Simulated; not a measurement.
The cell below belongs to a search over invented structures; it isn't taken from experiment.

Input and command of a plane-wave DFT calculation:

```yaml
crystal:
  lattice:
    - [4.7953639267, 0.0, 0.0]
    - [0.0, 6.0073683075, 0.0]
    - [0.0, 0.0, 5.3806479292]
  atoms:
    - { symbol: B, position: [0.0, 0.6381548377, 0.75] }
    - { symbol: B, position: [0.5, 0.8618451623, 0.25] }
    - { symbol: B, position: [0.0, 0.3618451623, 0.25] }
    - { symbol: B, position: [0.5, 0.1381548377, 0.75] }
    - { symbol: Pd, position: [0.7548630908, 0.6151784407, 0.4206804361] }
    - { symbol: Pd, position: [0.2451369092, 0.6151784407, 0.0793195639] }
    - { symbol: Pd, position: [0.7451369092, 0.8848215593, 0.9206804361] }
    - { symbol: Pd, position: [0.2548630908, 0.8848215593, 0.5793195639] }
    - { symbol: Pd, position: [0.2451369092, 0.3848215593, 0.5793195639] }
    - { symbol: Pd, position: [0.7548630908, 0.3848215593, 0.9206804361] }
    - { symbol: Pd, position: [0.7451369092, 0.1151784407, 0.4206804361] }
    - { symbol: Pd, position: [0.2548630908, 0.1151784407, 0.0793195639] }
basis:
  ecutwfc: 500
kpoints:
  mp_grid: { grid: [8, 6, 6] }
hamiltonian:
  xc: r2scan
scf:
  occupations: { method: gaussian, width: 0.1 }
output:
  forces: true
  stress: true
  eigenvalues: true
```

```bash
dft run input.yaml --threads 1 --pin off --max-ram 2560MiB --backend cpu --events-out ev --progress --plain --runs-dir out
```

Processor: Arm Neoverse V2, 1 thread, on a host shared with other jobs.

Problem. Estimate time, memory and problem size.

Solution. About 2.2 min, peak memory 1.3 GiB. It solves 94 bands at 80 k points (after reduction by symmetry) with about 3911 plane waves, in 8 SCF iterations.
